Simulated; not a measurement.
Theory: DFT PBE, scalar-relativistic, plane waves, PAW. All cells share a 420 eV cutoff and Γ-centred k meshes spaced at most about 0.3 Å⁻¹ (about 0.25 or finer for metals, 2π included). Spin is collinear in cells that carry moments; the others ran without spin or lost their moments.

Temperature and zero-point effects are left out.

Two relaxed structures of ScW:

A. (parallel moments up to 0.2 μB)

Space group P4/nmm:1 (No. 129). a = 3.208 Å, b = 3.208 Å, c = 15.550 Å, α = 90.00°, β = 90.00°, γ = 90.00°
```csv
atom,site,symmetry,x,y,z
Sc,2c,4mm,0.0000,0.5000,0.7361
Sc,2c,4mm,0.5000,0.0000,0.5718
W,2c,4mm,0.0000,0.5000,0.9468
W,2c,4mm,0.5000,0.0000,0.8510
```

B. (no moments)

Space group P4/mmm (No. 123). a = 2.785 Å, b = 2.785 Å, c = 4.754 Å, α = 90.00°, β = 90.00°, γ = 90.00°
```tsv
atom	site	symmetry	x	y	z
Sc	1d	4/mmm	0.5000	0.5000	0.5000
W	1a	4/mmm	0.0000	0.0000	0.0000
```

**Question.** Which would you expect to be lower, and how large is the difference?

**Answer.** A is lower, by 247 meV/atom. A has space group P4/nmm (No. 129), 20.0 Å³/atom and no gap on its mesh; B has the CuAu (L1_0) type, space group P4/mmm (No. 123), 18.4 Å³/atom and no gap. Counting all near atoms (those within 1.25 times the shortest distance at each site; a plus sign parts nearer from farther groups; a slash parts the counts of unlike sites), A has Sc 12/4+9, W 13/8+6 and B has Sc 4+8, W 4+8. Their magnetic states differ too, which can make part of the margin. The lower one is the more open, so pressure narrows the difference. Even the lower one lies +0.09 eV/atom against the reference forms of the elements (uncorrected), so neither is stable at this level. In A, Sc on its first site is surrounded by 4 W at 2.89 Å, 4 Sc at 3.21 Å, 1 W at 3.28 Å and 4 Sc at 3.42 Å; around Sc on its second site lie 8 Sc at 3.18–3.21 Å and 4 Sc at 3.42 Å; around W on its first site lie 8 W at 2.71–2.81 Å, 5 W at 3.14–3.21 Å and 1 Sc at 3.28 Å; 1 more site not described. In B, around Sc lie 4 Sc at 2.78 Å and 8 W at 3.09 Å; W is surrounded by 4 W at 2.78 Å and 8 Sc at 3.09 Å. Both come from invented guesses.

Spin–orbit coupling, which can matter for W, is left out. Another magnetic order may lie lower. Cells relaxed within their symmetry can be saddle points.
